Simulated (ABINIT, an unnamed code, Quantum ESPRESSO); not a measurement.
# GaF: 3 runs at one level of theory

```
CELL_PARAMETERS angstrom
2.88766 0.00000 0.00000
0.00000 2.88766 0.00000
0.00000 0.00000 3.91613
ATOMIC_POSITIONS crystal
Ga 0.98601 0.01528 0.01043
F 0.50466 0.50872 0.51368
```

Atoms were shifted at random by some hundredths of an Å from the given cell, which wasn't relaxed again for these runs.

Alike in all runs: task single point; functional PBE; k mesh 9 × 9 × 7; occupations fermi-dirac, width 0.05 eV; no spin polarisation; no spin-orbit coupling. Pressure is positive in compression and, in plane waves, holds the error of the finite cutoff.

```tsv
program and potentials	plane-wave cutoff (eV)	notes	pressure (GPa)	largest force (eV/Å)	energy over the undisturbed cell (meV/atom)
unnamed code, all-electron LAPW, scalar-relativistic	-	-	-3.76	0.064	-
ABINIT, JTH PAW PBE v2.0	626	-	-3.92	0.063	-0.91
Quantum ESPRESSO, SSSP 1.3 efficiency PBE	952	-	?	?	?
```

Task: Estimate from the other rows what the run with Quantum ESPRESSO, SSSP 1.3 efficiency PBE gave.

Result: Pressure -3.86 GPa; largest force 0.063 eV/Å; energy over the undisturbed cell -0.87 meV/atom. The other rows, which needn't bracket it: pressure -3.92 to -3.76; largest force 0.063 to 0.064; energy over the undisturbed cell -0.91.

The unnamed code was a development build. Quantum ESPRESSO was version 7.5.
